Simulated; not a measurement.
Method: DFT PBE, scalar-relativistic, plane waves, PAW. Settings: cutoff 420 eV, Γ-centred meshes spaced at most about 0.3 Å⁻¹, and about 0.25 Å⁻¹ or finer for metals (2π included), Gaussian smearing. Collinear spin in cells that started with moments and kept them past the coarse steps, no spin elsewhere.

Each of these unrelaxed guesses is relaxed in cell and atoms within its symmetry. A guess keeps its type if space group and coordination stay and the shape of the cell changes little (axis ratios within about 15 %, angles within 6°); the volume may change.

1. Sc2GeSe

```
CELL_PARAMETERS angstrom
4.47283 0.00000 0.00000
0.00000 2.39566 4.10976
0.00000 -2.39566 4.10976
ATOMIC_POSITIONS crystal
Sc 0.00000 0.74720 0.27290
Sc 0.00000 0.27290 0.74720
Ge 0.50000 0.99000 0.99000
Se 0.50000 0.30742 0.30742
```

2. CoRu5 (collinear spin from parallel moments)

```
CELL_PARAMETERS angstrom
2.65941 0.00000 0.00000
-1.32970 2.30311 0.00000
0.00000 0.00000 12.62310
ATOMIC_POSITIONS crystal
Co 0.66667 0.33333 0.50000
Ru 0.33333 0.66667 0.00000
Ru 0.33333 0.66667 0.33333
Ru 0.33333 0.66667 0.66667
Ru 0.66667 0.33333 0.16667
Ru 0.66667 0.33333 0.83333
```

3. BaZrO2

```
CELL_PARAMETERS angstrom
3.74064 0.00000 0.00000
0.00000 2.43570 3.20214
0.00000 -2.43570 3.20214
ATOMIC_POSITIONS crystal
Ba 0.50000 0.39129 0.39129
Zr 0.00000 0.99225 0.99225
O 0.50000 0.85728 0.54418
O 0.50000 0.54418 0.85728
```

4. Ir5Ru

```
CELL_PARAMETERS angstrom
2.71012 0.00000 0.00000
-1.35506 2.34703 0.00000
0.00000 0.00000 13.27683
ATOMIC_POSITIONS crystal
Ru 0.00000 0.00000 0.50000
Ir 0.33333 0.66667 0.83333
Ir 0.66667 0.33333 0.66667
Ir 0.33333 0.66667 0.33333
Ir 0.66667 0.33333 0.16667
Ir 0.00000 0.00000 0.00000
```

Task: Which keep their type?

Result: Guesses 2 and 4 keep their type.

```csv
guess,kept,start group,end group,V start (Å³/atom),V end,"b/a and c/a, end over start",nearest neighbours start,nearest neighbours end
1,no,Amm2,P4/mmm,22.0,19.7,-,"Ge 7, Sc 4, Se 3","Ge 10, Sc 10, Se 10"
2,yes,P-6m2,P-6m2,12.9,13.4,"1.00, 0.99","Co 12, Ru 12","Co 12, Ru 12"
3,no,Amm2,Cmmm,14.6,22.3,-,"Ba 4, O 1, Zr 12","Ba 2, O 2, Zr 4"
4,yes,P-3m1,P-3m1,14.1,14.4,"1.00, 1.00","Ir 12, Ru 12","Ir 12, Ru 12"
```

Neighbours count within 15 % of an atom's shortest distance; end groups are read at 0.02 Å (0.05 Å in metals).

These runs have no spin–orbit coupling, which can matter for Ir. Another magnetic order may lie lower. Cells relaxed within their symmetry can be saddle points.

Run times: 4 of the runs behind this (PBE cell relaxation; inputs of 4 to 6 atoms) took 2.6 to 5.3 min of wall time each, on 1 to 4 threads of various Arm Neoverse processors. Launch command of the longest: `dft run input.yaml --threads 1 --pin off --max-ram 2560MiB --backend cpu --events-out ev --progress --plain --runs-dir out`. The hosts were shared, and the program was a development build.
